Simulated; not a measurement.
Level of theory: DFT PBE, scalar-relativistic, plane waves, PAW. Settings of the last relaxation (12-atom cell): 420 eV, 12×12×2 k points, Gaussian smearing of 0.02 eV, no spin polarisation.

Energies over the elements count from the elements' standard structures at the same level, with no fitted energy shifts.

Problem. Suggest a trial structure for a trigonal narrow-gap semiconductor with formula HfZr₃Se₈, with a gap near 0.4 eV, a formation energy near −1.36 eV/atom and a density near 5.2 g/cm³, in a cell of 12 atoms.

Solution. HfZr₃Se₈, space group P-3m1 (No. 164). Around Zr on a site of symmetry -3m lie 6 Se at 2.70 Å; Zr on a site of symmetry 3m is surrounded by 6 Se at 2.70 Å; Hf is surrounded by 6 Se at 2.69 Å; around Se on its first site lie 3 Zr at 2.70 Å; 3 more sites not described.

```cif
data_structure
_symmetry_space_group_name_H-M 'P 1'
_symmetry_Int_Tables_number 1
_cell_length_a 3.7919
_cell_length_b 3.7919
_cell_length_c 27.7063
_cell_angle_alpha 90.000
_cell_angle_beta 90.000
_cell_angle_gamma 120.000
_cell_volume 345.00
loop_
_atom_site_label
_atom_site_type_symbol
_atom_site_fract_x
_atom_site_fract_y
_atom_site_fract_z
_atom_site_occupancy
Zr1 Zr 0.00000 0.00000 0.00000 1
Zr2 Zr 0.00000 0.00000 0.24878 1
Zr3 Zr 0.00000 0.00000 0.75122 1
Hf1 Hf 0.00000 0.00000 0.50000 1
Se1 Se 0.66667 0.33333 0.19154 1
Se2 Se 0.66667 0.33333 0.44342 1
Se3 Se 0.66667 0.33333 0.69397 1
Se4 Se 0.66667 0.33333 0.94275 1
Se5 Se 0.33333 0.66667 0.05725 1
Se6 Se 0.33333 0.66667 0.30603 1
Se7 Se 0.33333 0.66667 0.55658 1
Se8 Se 0.33333 0.66667 0.80846 1
```

- Volume per atom: 28.7 Å³
- Density: 5.2 g/cm³
- Energy over the elements: −1.356 eV/atom
- Gap on the 12×12×2 mesh of the 12-atom cell: 0.41 eV

The structure comes from a generated guess, relaxed at this level; another structure or a mixture of phases may lie lower. Other answers may fit too; this one was computed.

No dispersion correction is applied, so the spacing and binding between layers, chains or molecules are poorly described. Spin–orbit coupling, which can matter for Hf, is left out. Kohn–Sham gaps at this level usually fall short of measured ones. The reference form of Se is held partly by dispersion forces, which this level lacks. Symmetry constrained the relaxation, so the result can be a saddle point.

Wall time of the runs with 12 atoms in the input, where recorded: PBE single point, 16 s; PBE cell relaxation (2 runs), 2.6 to 14 min each. They ran on one thread of Intel Xeon Platinum 8259CL (Skylake/Cascade Lake). Launch command: `dft run input.yaml --threads 1 --pin off --max-ram 2560MiB --backend cpu --events-out ev --progress --plain --runs-dir out`. Each time covers all that its run computed. The hosts were shared, so the times are rough. The program was a development build.
